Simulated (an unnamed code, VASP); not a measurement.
Two plane-wave programs on SiC

```
Si C
1.0
     1.58628    0.00000    0.00000
    -0.79314    1.37376    0.00000
     0.00000    0.00000   12.85355
Si C
1 1
Direct
  0.66667 0.33333 0.00000
  0.33333 0.66667 0.00000
```

Alike in both runs: task relaxation of cell and atoms; functional PBE; k mesh 12 × 12 × 2; occupations gaussian, width 0.1 eV; no spin polarisation.

|  | VASP | unnamed code |
| --- | --- | --- |
| version | VASP 6.6.1 | unnamed code |
| potentials or method | VASP PAW PBE potentials, release 64 (Si, C) | scalar-relativistic, plane waves, PAW |
| plane-wave cutoff (eV) | 600 | 420 |
| valence electrons in the cell | 8 | 8 |

The unnamed code gave:

```
gap on the k mesh at the Fermi level, each at its own relaxed structure (eV) : 2.39
relaxed volume (Å³/atom)                                                     : 23.58
relaxed cell length with the largest relative difference (Å)                 : 5.684
energy change over the relaxation (meV/atom)                                 : -70417
```

Problem. Estimate VASP's values.

Solution. gap on the k mesh at the Fermi level, each at its own relaxed structure (eV): 2.62; relaxed volume (Å³/atom): 20.97; relaxed cell length with the largest relative difference (Å): 5.324; energy change over the relaxation (meV/atom): -68529.

One of these differences is far larger than is usual between the two programs; its cause wasn't traced.

Caveats: the volume moved by over 15 % (VASP). PBE gaps usually lie below the measured ones, often by a third to a half.

Time and hardware:

|  | VASP | unnamed code |
| --- | --- | --- |
| wall time | not given | 90 s |
| run on | 1 core | 1 thread |
| processor | AMD EPYC 7R43 (Zen 3) | Intel Xeon at 2.7 GHz |
| launch command | `mpirun -np 1 vasp_std > vasp.out` | `dft run input.yaml --threads 1 --pin off --max-ram 2560MiB --backend cpu --events-out ev --progress --plain --runs-dir out` |

Each time is that of a single run on a host shared with other jobs, which can slow it. The unnamed code's time covers its whole relaxation, of 29 steps. The unnamed code was a development build. These times show the scale of the cost.
